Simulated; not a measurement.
**ThSb (antiNiAs structure)**

The computed numbers are results of PBE, scalar-relativistic (no spin polarisation) in a plane-wave PAW code at 420 eV, 10×10×6 k-mesh, Gaussian smearing of 0.05 eV. The datasets are the program's generated set soft_2.

```
Th Sb
1.0
     4.36460    0.00000    0.00000
    -2.18230    3.77985    0.00000
     0.00000    0.00000    7.79954
Th Sb
2 2
Direct
  0.33333 0.66667 0.25000
  0.66667 0.33333 0.75000
  0.00000 0.00000 0.00000
  0.00000 0.00000 0.50000
```

The start was a prototype's sites filled with these elements. The Crystallography Open Database lists the compound in space group Fm-3m (rock salt), so this is a trial structure.

The geometry was relaxed with PBE and stays fixed; the gap of the first row includes a band path, the others are on their meshes. A negative pressure means that the level wants a smaller cell.

```csv
level,k-mesh,gap (eV),P (GPa),f electrons (Löwdin),rough cost (core-min)
PBE,10×10×6,metal,0.0,0.52,–
PBE with spin–orbit coupling,10×10×6,metal,-0.2,0.50,3
```

Q: One more run on this cell gave a gap of zero (metallic), a pressure of -1.1 GPa. Which level was it?
A. r²SCAN (10×10×6, 500 eV)
B. HSE06 (6×6×4)
C. PBEsol (10×10×6)
D. LDA (10×10×6)

A: B.

Q: One more run on this cell gave a gap of zero (metallic), a pressure of -4.3 GPa. Which level was it?
A. PBEsol (10×10×6)
B. HSE06 (6×6×4)
C. LDA (10×10×6)
D. r²SCAN (10×10×6, 500 eV)

A: C.

The levels offered and not asked for:
```csv
level,k-mesh,gap (eV),P (GPa),f electrons (Löwdin),rough cost (core-min)
PBEsol,10×10×6,metal,-2.9,0.52,0.4
r²SCAN,"10×10×6, 500 eV",metal,0.2,0.49,1
```

**Reading the ladder.**

To first order a pressure P at this geometry moves the equilibrium volume by ΔV/V ≈ P/B0, with B0 = 77 GPa from PBE's equation of state: PBEsol −2.91/77.1 = −3.8 %, about 31.0 Å³/atom; LDA −4.34/77.1 = −5.6 %, about 30.4 Å³/atom; HSE06 −1.14/77.1 = −1.5 %, about 31.7 Å³/atom (from 32.17). These are estimates, not relaxations.

The pressures rise from LDA over PBEsol to PBE. The gradient terms favour an uneven density and so weaken the binding; PBEsol's are smaller than PBE's, and LDA has none.

The hybrid's mesh is coarser. The hybrid's pressure is less tightly converged. Pressures are a third of the stress tensor's trace; costs are rough, on shared cores.
